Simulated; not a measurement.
## ZrS2 (3R-MoS2 type): G0W0 against its settings

ZrS2 built on the 3R-MoS2 prototype, relaxed with r2SCAN+rVV10; one-shot G0W0 without spin-orbit coupling. These are computed values for a spin-unpolarised cell that may be hypothetical; none is a measurement.

```cif
data_structure
_symmetry_space_group_name_H-M 'P 1'
_symmetry_Int_Tables_number 1
_cell_length_a 6.5069
_cell_length_b 6.5069
_cell_length_c 6.5069
_cell_angle_alpha 31.796
_cell_angle_beta 31.796
_cell_angle_gamma 31.796
_cell_volume 67.93
loop_
_atom_site_label
_atom_site_type_symbol
_atom_site_fract_x
_atom_site_fract_y
_atom_site_fract_z
_atom_site_occupancy
Zr1 Zr 0.99988 0.99988 0.99988 1
S1 S 0.41789 0.41789 0.41789 1
S2 S 0.24889 0.24889 0.24889 1
```

Gaps are read over the mesh points alone. G0W0 values are finite-basis, finite-mesh values.

| start | potentials | frequency model | mesh | empty bands | screening cutoff (eV) | Kohn-Sham gap (eV) | G0W0 gap (eV) | rough cost |
| --- | --- | --- | --- | --- | --- | --- | --- | --- |
| PBE | PAW | contour deformation | 4×4×4 | 110 | 80 | 0.27 | 0.94 | 100 core-seconds |
| PBE | PAW | contour deformation | 4×4×4 | 255 | 140 | 0.27 | 1.05 | 7 core-minutes |
| PBE | PAW | contour deformation | 4×4×4 | 469 | 210 | 0.27 | 1.10 | 30 core-minutes |
| HSE06 | PAW | contour deformation | 4×4×4 | 255 | 140 | 0.98 | 1.34 | 10 core-minutes |
| LDA | PAW | contour deformation | 4×4×4 | 255 | 140 | 0.15 | 1.00 | 8 core-minutes |
| r2SCAN | PAW | contour deformation | 4×4×4 | 255 | 140 | 0.53 | 1.15 | 9 core-minutes |
| PBE | PAW | Godby-Needs pole | 4×4×4 | 255 | 140 | 0.27 | 1.01 | 7 core-minutes |

G0W0 moves the gap on the mesh from 0.27 eV (PBE) to 1.10 eV (Γ to k = (1/4, 1/4, -1/4)). Renormalisation factors Z lie between 0.69 and 0.75.

Raising bands and cutoff together moves the gap by +0.11 eV (80 to 140 eV), then +0.05 eV (140 to 210 eV); the last step is still large, so the basis limit isn't reached. Starting from HSE06 (0.98 eV against PBE's 0.27 eV) gives 1.34 eV, +0.29 eV from G0W0@PBE at the same screening cutoff. Starting from LDA (0.15 eV against PBE's 0.27 eV) gives 1.00 eV, -0.05 eV from G0W0@PBE at the same screening cutoff. Starting from r2SCAN (0.53 eV against PBE's 0.27 eV) gives 1.15 eV, +0.10 eV from G0W0@PBE at the same screening cutoff. The Godby-Needs plasmon pole differs from contour deformation by -0.04 eV. r2SCAN runs take a wave cutoff of 500 eV.

Coordinates of k points refer to the reciprocal vectors of the primitive cell of the runs.

Hardware used for the timed runs behind this: 2 threads of AMD EPYC 7R43 (Zen 3). The hosts were shared, and the program was a development build.
